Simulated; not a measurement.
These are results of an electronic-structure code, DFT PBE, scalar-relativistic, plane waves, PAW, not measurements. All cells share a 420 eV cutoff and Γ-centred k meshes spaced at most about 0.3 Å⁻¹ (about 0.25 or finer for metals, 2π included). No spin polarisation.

All energies are static (0 K, no zero-point motion).

Question: Order these relaxed structures of Ba2Yb2Si by energy, lowest first, with the energy over the lowest of them.
A.

```
CELL_PARAMETERS angstrom
5.84100 0.00000 0.00000
-2.92050 5.05845 0.00000
0.00000 0.00000 9.60931
ATOMIC_POSITIONS crystal
Ba 0.33333 0.66667 0.00000
Ba 0.66667 0.33333 0.00000
Yb 0.00000 0.00000 0.70141
Yb 0.00000 0.00000 0.29859
Si 0.00000 0.00000 0.00000
```

B.

```
CELL_PARAMETERS angstrom
-2.22626 2.22626 10.64801
2.22626 -2.22626 10.64801
2.22626 2.22626 -10.64801
ATOMIC_POSITIONS crystal
Ba 0.58178 0.58178 0.00000
Ba 0.41822 0.41822 0.00000
Yb 0.75000 0.25000 0.50000
Yb 0.25000 0.75000 0.50000
Si 0.00000 0.00000 0.00000
```

Answer: B (0 meV/atom), A (108 meV/atom). Forms: B I4/mmm; A P6/mmm. Counting Ba or Yb atoms around Si (for each partner element, those within 1.25 times its shortest distance or 1.15 times the sum of covalent radii, where it is the nearest in units of that sum or under 1.3): B has Si 8; A has Si 8. Both come from invented guesses. The lowest form computed isn't among them: it has space group P-3m1 (No. 164), 44.7 Å³/atom and lies 42 meV/atom below the best shown. Even the lowest of the cells shown lies +0.25 eV/atom against the elements.

The 4f shell of Yb is treated without a Hubbard U. Cells relaxed within their symmetry can be saddle points. Some types were kept out of the candidates beforehand, so the set may lack a known form.
